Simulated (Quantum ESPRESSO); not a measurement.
# In2Se2, 1 layer: a series in biaxial strain, part 2 of 9

Aim: how the results for In2Se2, 1 layer change with biaxial strain.

Quantum ESPRESSO 7.5; plane-wave DFT, PBE, GBRV ultrasoft pseudopotentials.

So far. Step 2 (Variable-cell relaxation of the reference):  The last row is no step: it is a fresh SCF in the final cell with a new plane-wave basis, +1 meV from the row before.

### 3. Relaxation with pw.x, -4 %

File m0.relax.in:

```
&control
  prefix = 'm0.relax'
  outdir = './out'
  pseudo_dir = './pseudo'
  nstep = 40
  forc_conv_thr = 0.0003
  calculation = 'relax'
  tstress = .true.
/
&system
  ibrav = 0
  nat = 4
  ntyp = 2
  ecutwfc = 50
  ecutrho = 250
  occupations = 'smearing'
  smearing = 'fd'
  degauss = 0.002
/
&electrons
  conv_thr = 1e-09
  mixing_beta = 0.4
  electron_maxstep = 120
  mixing_mode = 'plain'
/
&ions
/
ATOMIC_SPECIES
  Se  78.9710  se_pbe_v1.uspp.F.UPF
  In  114.8180  in_pbe_v1.4.uspp.F.UPF
CELL_PARAMETERS angstrom
  3.91742133120000 0.00000000000000 0.00000000000000
  -1.95871066560000 3.39258639072000 0.00000000000000
  0.00000000000000 0.00000000000000 20.14290946400000
ATOMIC_POSITIONS crystal
  Se  0.333333333300 0.666666666700 0.366554291900
  In  0.000000000000 0.000000000000 0.429924691000
  In  0.000000000000 0.000000000000 0.570075309000
  Se  0.333333333300 0.666666666700 0.633445708100
K_POINTS automatic
  12 12 1 0 0 0
```

Launch:

```
OMP_NUM_THREADS=1 mpirun -n 16 pw.x -nk 8 -in m0.relax.in > m0.relax.out
```

The log of the run:

```text
[banner, memory and clock lines left out]
Program PWSCF v.7.5 starts
[citation notice left out]

[...]
Message from routine setup:
[...]
bravais-lattice index     =            0
     lattice parameter (alat)  =       7.4029  a.u.
     unit-cell volume          =    1806.5501 (a.u.)^3
     number of atoms/cell      =            4
     number of atomic types    =            2
     number of electrons       =        38.00
     number of Kohn-Sham states=           23
     kinetic-energy cutoff     =      50.0000  Ry
     charge density cutoff     =     250.0000  Ry
     scf convergence threshold =      1.0E-09
     mixing beta               =       0.4000
     number of iterations used =            8  plain     mixing
     energy convergence thresh.=      1.0E-04
     force convergence thresh. =      3.0E-04
     Exchange-correlation=  SLA  PW   PBX  PBC
                           (   1   4   3   4   0   0   0)
     nstep                     =           40

[...]
PseudoPot. # 1 for Se read from file:
     ./pseudo/se_pbe_v1.uspp.F.UPF
     Pseudo is Ultrasoft + core correction, Zval =  6.0
     Generated by new atomic code, or converted to UPF format
     Using radial grid of  877 points,  6 beta functions with:
                l(1) =   0
                l(2) =   0
                l(3) =   1
                l(4) =   1
                l(5) =   2
                l(6) =   2
     Q(r) pseudized with  8 coefficients,  rinner =    1.300   1.300   1.300
                                                       1.300   1.300

     PseudoPot. # 2 for In read from file:
     ./pseudo/in_pbe_v1.4.uspp.F.UPF
     Pseudo is Ultrasoft + core correction, Zval = 13.0
     Generated by new atomic code, or converted to UPF format
     Using radial grid of  889 points,  6 beta functions with:
                l(1) =   0
                l(2) =   0
                l(3) =   1
                l(4) =   1
                l(5) =   2
                l(6) =   2
     Q(r) pseudized with  6 coefficients,  rinner =    1.400   1.400   1.400
                                                       1.400   1.400

     atomic species   valence    mass     pseudopotential
     Se                6.00    78.97100     Se( 1.00)
     In               13.00   114.81800     In( 1.00)

     12 Sym. Ops. (no inversion) found

[...]
number of k points=    19  Fermi-Dirac smearing, width (Ry)=  0.0020
[...]
Dense  grid:   120773 G-vectors     FFT dimensions: (  40,  40, 192)

     Smooth grid:    86319 G-vectors     FFT dimensions: (  36,  36, 180)

     Initial potential from superposition of free atoms

     starting charge      34.9999, renormalised to      38.0000

     negative rho (up, down):  4.763E-04 0.000E+00
     Starting wfcs are   26 randomized atomic wfcs

     per-process dynamical memory:    62.3 Mb

     Self-consistent Calculation

     iteration #  1     ecut=    50.00 Ry     beta= 0.40
     Davidson diagonalization with overlap
     ethr =  1.00E-02,  avg # of iterations =  3.1

     negative rho (up, down):  4.022E-04 0.000E+00

     total energy              =    -353.45510728 Ry
     estimated scf accuracy    <       4.05568205 Ry

     iteration #  2     ecut=    50.00 Ry     beta= 0.40
[...]
negative rho (up, down):  4.322E-04 0.000E+00

[...]
total energy              =    -354.27481141 Ry
     estimated scf accuracy    <       0.11261147 Ry

     iteration #  3     ecut=    50.00 Ry     beta= 0.40
[...]
negative rho (up, down):  4.684E-04 0.000E+00

[...]
total energy              =    -354.29902958 Ry
     estimated scf accuracy    <       0.06226838 Ry

     iteration #  4     ecut=    50.00 Ry     beta= 0.40
[...]
negative rho (up, down):  5.000E-04 0.000E+00

[...]
total energy              =    -354.30519256 Ry
     estimated scf accuracy    <       0.00752743 Ry

     iteration #  5     ecut=    50.00 Ry     beta= 0.40
[...]
negative rho (up, down):  5.107E-04 0.000E+00

[...]
total energy              =    -354.30584606 Ry
     estimated scf accuracy    <       0.00053222 Ry

     iteration #  6     ecut=    50.00 Ry     beta= 0.40
[...]
negative rho (up, down):  5.184E-04 0.000E+00

[...]
total energy              =    -354.30590484 Ry
     estimated scf accuracy    <       0.00005804 Ry

[...]
iteration #  9     ecut=    50.00 Ry     beta= 0.40
[...]
negative rho (up, down):  5.245E-04 0.000E+00

[...]
total energy              =    -354.30593402 Ry
     estimated scf accuracy    <       0.00000018 Ry

     iteration # 10     ecut=    50.00 Ry     beta= 0.40
[...]
negative rho (up, down):  5.254E-04 0.000E+00

[...]
total energy              =    -354.30593415 Ry
     estimated scf accuracy    <       0.00000002 Ry

     iteration # 11     ecut=    50.00 Ry     beta= 0.40
[...]
negative rho (up, down):  5.259E-04 0.000E+00

[...]
total energy              =    -354.30593416 Ry
     estimated scf accuracy    <          1.6E-09 Ry

     iteration # 12     ecut=    50.00 Ry     beta= 0.40
[...]
negative rho (up, down):  5.267E-04 0.000E+00

[...]
End of self-consistent calculation

          k = 0.0000 0.0000 0.0000 ( 10831 PWs)   bands (ev):

   -14.9401 -14.7783 -14.7783 -14.7101 -14.7101 -14.6712 -14.6712 -14.5389
   -14.5039 -14.5039 -13.7611 -13.5925  -6.3798  -4.1486  -1.3301  -1.3301
    -1.2595  -1.2595  -1.0747   0.9171   2.1443   4.4610   4.4610

          k = 0.0000 0.0962 0.0000 ( 10835 PWs)   bands (ev):

   -14.9452 -14.8091 -14.7755 -14.7594 -14.7039 -14.6738 -14.6683 -14.5471
   -14.5046 -14.4734 -13.6697 -13.5103  -6.3342  -4.1545  -1.7936  -1.7104
    -1.4272  -1.3465  -1.0197   1.3027   2.5648   4.0028   4.5418

[...]
the Fermi energy is    -0.1360 ev

!    total energy              =    -354.30593416 Ry
     estimated scf accuracy    <          1.0E-10 Ry
     smearing contrib. (-TS)   =      -0.00000000 Ry
     internal energy E=F+TS    =    -354.30593416 Ry

[...]
atom    4 type  1   force =     0.00000000    0.00000000    0.02559463

     Total force =     0.052150     Total SCF correction =     0.000013

     Computing stress (Cartesian axis) and pressure

     negative rho (up, down):  5.267E-04 0.000E+00
          total   stress  (Ry/bohr**3)                   (kbar)     P=       19.04
   0.00016237   0.00000000   0.00000000           23.89        0.00        0.00
   0.00000000   0.00016237  -0.00000000            0.00       23.89       -0.00
   0.00000000  -0.00000000   0.00006364            0.00       -0.00        9.36

     BFGS Geometry Optimization
     Energy error            =      2.7E-03 Ry
     Gradient error          =      2.7E-02 Ry/Bohr

     number of scf cycles    =   1
     number of bfgs steps    =   0

     energy             new  =    -354.3059341646 Ry

     new trust radius        =       0.0265463295 bohr
     new conv_thr            =       0.0000000010 Ry

ATOMIC_POSITIONS (crystal)
Se               0.3333333333        0.6666666667        0.3658818917
In              -0.0000000000       -0.0000000000        0.4306220934
In              -0.0000000000       -0.0000000000        0.5693779066
Se               0.3333333333        0.6666666667        0.6341181083

[...]
NEW-OLD atomic charge density approx. for the potential

     negative rho (up, down):  5.154E-04 0.000E+00

     per-process dynamical memory:    74.3 Mb

[...]
!    total energy              =    -354.30811212 Ry
[...]
Total force =     0.031624     Total SCF correction =     0.000025
[...]
number of bfgs steps    =   1
[...]
energy             new  =    -354.3081121216 Ry
[...]
new trust radius        =       0.0292009625 bohr
[...]
!    total energy              =    -354.30925703 Ry
[...]
Total force =     0.014018     Total SCF correction =     0.000056
[...]
number of bfgs steps    =   2
[...]
energy             new  =    -354.3092570252 Ry
[...]
new trust radius        =       0.0250335106 bohr
[...]
!    total energy              =    -354.30957356 Ry
[...]
Total force =     0.010610     Total SCF correction =     0.000003
[...]
number of bfgs steps    =   3
[...]
energy             new  =    -354.3095735555 Ry
[...]
new trust radius        =       0.0150568104 bohr
[...]
!    total energy              =    -354.30972047 Ry
[...]
Total force =     0.010719     Total SCF correction =     0.000027
[...]
number of bfgs steps    =   4
[...]
energy             new  =    -354.3097204682 Ry
[...]
new trust radius        =       0.0165624915 bohr
[...]
!    total energy              =    -354.30989320 Ry
[...]
Total force =     0.009588     Total SCF correction =     0.000016
[...]
number of bfgs steps    =   5
[...]
energy             new  =    -354.3098932002 Ry
[...]
new trust radius        =       0.0248437372 bohr
[...]
!    total energy              =    -354.31010471 Ry
[...]
Total force =     0.006258     Total SCF correction =     0.000007
[...]
number of bfgs steps    =   6
[...]
energy             new  =    -354.3101047054 Ry
[...]
new trust radius        =       0.0211417764 bohr
[...]
!    total energy              =    -354.31019287 Ry
[...]
Total force =     0.001780     Total SCF correction =     0.000013
[...]
number of bfgs steps    =   7
[...]
energy             new  =    -354.3101928709 Ry
[...]
new trust radius        =       0.0025595173 bohr
[...]
Self-consistent Calculation

     iteration #  1     ecut=    50.00 Ry     beta= 0.40
     Davidson diagonalization with overlap
     ethr =  1.00E-06,  avg # of iterations =  3.0

     Threshold (ethr) on eigenvalues was too large:
     Diagonalizing with lowered threshold

     Davidson diagonalization with overlap
     ethr =  3.18E-08,  avg # of iterations =  2.5

     negative rho (up, down):  5.299E-04 0.000E+00

     total energy              =    -354.31019035 Ry
     estimated scf accuracy    <       0.00001447 Ry

[...]
iteration #  7     ecut=    50.00 Ry     beta= 0.40
[...]
negative rho (up, down):  5.296E-04 0.000E+00

[...]
End of self-consistent calculation

          k = 0.0000 0.0000 0.0000 ( 10831 PWs)   bands (ev):

   -14.9505 -14.7821 -14.7821 -14.7092 -14.7092 -14.6934 -14.6934 -14.5199
   -14.5199 -14.4896 -13.5964 -13.4771  -6.5329  -4.2861  -1.2706  -1.1688
    -1.1688  -1.1048  -1.1048   0.8994   2.2408   4.4913   4.4913

          k = 0.0000 0.0962 0.0000 ( 10835 PWs)   bands (ev):

   -14.9499 -14.8115 -14.7802 -14.7384 -14.7034 -14.6955 -14.6899 -14.5448
   -14.5206 -14.4616 -13.5147 -13.3981  -6.4834  -4.2837  -1.6231  -1.5475
    -1.2613  -1.2193  -1.1876   1.2486   2.6564   3.9996   4.4988

[...]
the Fermi energy is    -0.2545 ev

!    total energy              =    -354.31019629 Ry
     estimated scf accuracy    <          5.5E-12 Ry
     smearing contrib. (-TS)   =      -0.00000000 Ry
     internal energy E=F+TS    =    -354.31019629 Ry

     The total energy is F=E-TS. E is the sum of the following terms:
     one-electron contribution =   -1144.66691457 Ry
     hartree contribution      =     587.93000456 Ry
     xc contribution           =    -135.01533943 Ry
     ewald contribution        =     337.44205314 Ry

     convergence has been achieved in   7 iterations

     negative rho (up, down):  5.296E-04 0.000E+00

     Forces acting on atoms (cartesian axes, Ry/au):

     atom    1 type  1   force =     0.00000000    0.00000000    0.00023789
     atom    2 type  2   force =     0.00000000    0.00000000   -0.00028975
     atom    3 type  2   force =     0.00000000    0.00000000    0.00028975
     atom    4 type  1   force =     0.00000000    0.00000000   -0.00023789

     Total force =     0.000530     Total SCF correction =     0.000006

     Computing stress (Cartesian axis) and pressure

     negative rho (up, down):  5.296E-04 0.000E+00
          total   stress  (Ry/bohr**3)                   (kbar)     P=        9.72
   0.00010026   0.00000000   0.00000000           14.75        0.00        0.00
   0.00000000   0.00010026   0.00000000            0.00       14.75        0.00
   0.00000000   0.00000000  -0.00000237            0.00        0.00       -0.35

     Energy error            =      3.4E-06 Ry
     Gradient error          =      2.9E-04 Ry/Bohr

     bfgs converged in   9 scf cycles and   8 bfgs steps
     (criteria: energy <  1.0E-04 Ry, force <  3.0E-04 Ry/Bohr)

     End of BFGS Geometry Optimization

     Final energy             =    -354.3101962904 Ry

     File ./out/m0.relax.bfgs deleted, as requested
Begin final coordinates

ATOMIC_POSITIONS (crystal)
Se               0.3333333333        0.6666666667        0.3624120600
In              -0.0000000000        0.0000000000        0.4302076370
In               0.0000000000        0.0000000000        0.5697923630
Se               0.3333333333        0.6666666667        0.6375879400
End final coordinates

[...]
```

It took 76 s on 16 MPI ranks of Arm Neoverse V2, shared host; peak memory 1.6 GiB; 20 min of CPU time.

Relaxation path:

```csv
step,energy less that of the first step (eV),largest force (eV/Å)
1,0.0000,0.6825
2,-0.0296,0.4550
3,-0.0452,0.2529
4,-0.0495,0.1525
5,-0.0515,0.1821
6,-0.0539,0.1710
7,-0.0567,0.1138
8,-0.0579,0.0288
9,-0.0580,0.0074
```

The atoms that moved most (Å):

```csv
atom,dx,dy,dz,length
Se1,0.000,0.000,-0.083,0.083
Se4,0.000,0.000,0.083,0.083
In3,0.000,0.000,-0.006,0.006
In2,0.000,0.000,0.006,0.006
```

The relaxed structure:

```cif
data_structure
_symmetry_space_group_name_H-M 'P 1'
_symmetry_Int_Tables_number 1
_cell_length_a 3.9174
_cell_length_b 3.9174
_cell_length_c 20.1429
_cell_angle_alpha 90.000
_cell_angle_beta 90.000
_cell_angle_gamma 120.000
_cell_volume 267.70
loop_
_atom_site_label
_atom_site_type_symbol
_atom_site_fract_x
_atom_site_fract_y
_atom_site_fract_z
_atom_site_occupancy
Se1 Se 0.33333 0.66667 0.36241 1
In2 In 0.00000 0.00000 0.43021 1
In3 In 0.00000 0.00000 0.56979 1
Se4 Se 0.33333 0.66667 0.63759 1
```

The relaxation lowers the energy by 14 meV an atom.

This step gave:

| Property | Result |
| --- | --- |
| free energy | -4820.6358 eV |
| Fermi energy | -0.2545 eV |

(Part 2 of 9 ends here.)

[Logs are printed without paths, hosts, clocks, repeated set-up lines and the standing remarks that a program may print on its own settings, such as how far it seeks lower states.]

[Hosts, paths, dates, database ids (printed as entryN), source tags and the programs' standing remarks are cut or masked in the printed files.]

[Maps of the electrostatic potential energy from the unnamed code leave out the sawtooth potential of an applied field or a dipole correction, so their vacuum need not be flat; planar profiles and work functions include it.]
